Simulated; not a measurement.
## MgF2: relaxed-ion elastic tensor

The calculation used DFT PBE, scalar-relativistic, plane waves, PAW. Plane waves to 420 eV; Γ-centred k mesh 6×6×6; fixed occupations. No spin polarisation.

The cell, relaxed at this level:
```
CELL_PARAMETERS angstrom
5.10798 0.00000 0.00000
-2.55399 4.42364 0.00000
0.00000 0.00000 4.46282
ATOMIC_POSITIONS crystal
Mg 0.33333 0.66667 0.00000
Mg 0.66667 0.33333 0.00000
Mg 0.00000 0.00000 0.50000
F 0.33283 0.00000 0.23927
F 0.00000 0.33283 0.23927
F 0.66717 0.66717 0.23927
F 0.00000 0.66717 0.76073
F 0.66717 0.00000 0.76073
F 0.33283 0.33283 0.76073
```

The structure comes from a generated guess, relaxed at this level; another structure or a mixture of phases may lie lower.

(1) Give the relaxed-ion elastic constants (GPa, Voigt order xx yy zz yz xz xy, on the Cartesian axes of the cell above).

(2) Is the crystal stable against homogeneous strain?

(3) And the moduli of a polycrystal (Hill averages)?

## Answers

(1)
C11 = 160.2, C12 = 59.9, C13 = 60.1, C15 = 1.9, C22 = 160.2, C23 = 60.1, C25 = -1.9, C33 = 118.1, C44 = 58.3, C46 = -1.9, C55 = 58.3, C66 = 50.1 GPa; the others vanish.

(2) Yes: the least eigenvalue of the tensor is 49.7 GPa.

(3) B = 88 GPa, G = 50 GPa, E = 125 GPa, ν = 0.26.

The PBE elastic-constant run behind this (9 atoms in its input) took 2 min on 4 threads of Arm Neoverse V2, with a peak memory of 0.69 GiB. Launch command: `dft run input.yaml --threads 4 --pin off --max-ram 8192MiB --backend cpu --events-out ev --progress --plain --runs-dir out`. The host was shared, and the program was a development build.
